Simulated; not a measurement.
## Local coordination and C_Q of 14N

All values are calculated (DFT, r2SCAN, plane waves and PAW, scalar-relativistic, 500 eV cutoff), not measured. Q = 20.44 mb (Pyykkö 2018), I = 1. The cells come from the COD and the Materials Project (computed, not necessarily observed phases), with the atoms relaxed (PBE, cell held). Calculated pressures reach 3 GPa in size and forces 0.2 eV/Å in them. Spin–orbit coupling is left out, which moves gradients at and beside heavy atoms (Hf, Ta) by some per cent and at some sites by far more. At most two sites a crystal are listed; metals, magnetic cells and gradients under 0.03 × 10²¹ V/m² (0.12 where the gap is under 1 eV) that symmetry doesn't force to zero are left out, and those under about 0.1 are uncertain even in sign.

```
crystal  space group     first shell of N  C_Q (MHz)     η
     BN     P6_3/mmc        3 B at 1.44 Å     -0.129  0.00
  Ta3N5         Cmcm  3 Ta at 1.95–2.05 Å      -1.19  0.84
  Si3N4       P6_3/m       3 Si at 1.74 Å      -2.46  0.08
  Si3N4       P6_3/m       3 Si at 1.73 Å      -2.48  0.00
  Ta3N5         Cmcm  4 Ta at 2.03–2.26 Å      0.321  0.03
   TaNO       P2_1/c  4 Ta at 2.06–2.17 Å      0.541  0.52
  Hf3N4        I-43d  6 Hf at 2.21–2.44 Å      0.406  0.00
```

By the number of first neighbours, |C_Q| spans 0.13 to 2.5 MHz with 3, 0.32 to 0.54 MHz with 4.

Time and hardware: 5 timed runs behind this (inputs of 4 to 16 atoms) took 2.2 to 29 s of wall time each (median 24 s), on 4 threads of Arm Neoverse V1 or Arm Neoverse V2. Launch command: `dft run input.yaml --threads 4 --pin off --max-ram 8192MiB --backend cpu --events-out ev --progress --plain --runs-dir out`. The hosts were shared, and the program was a development build.
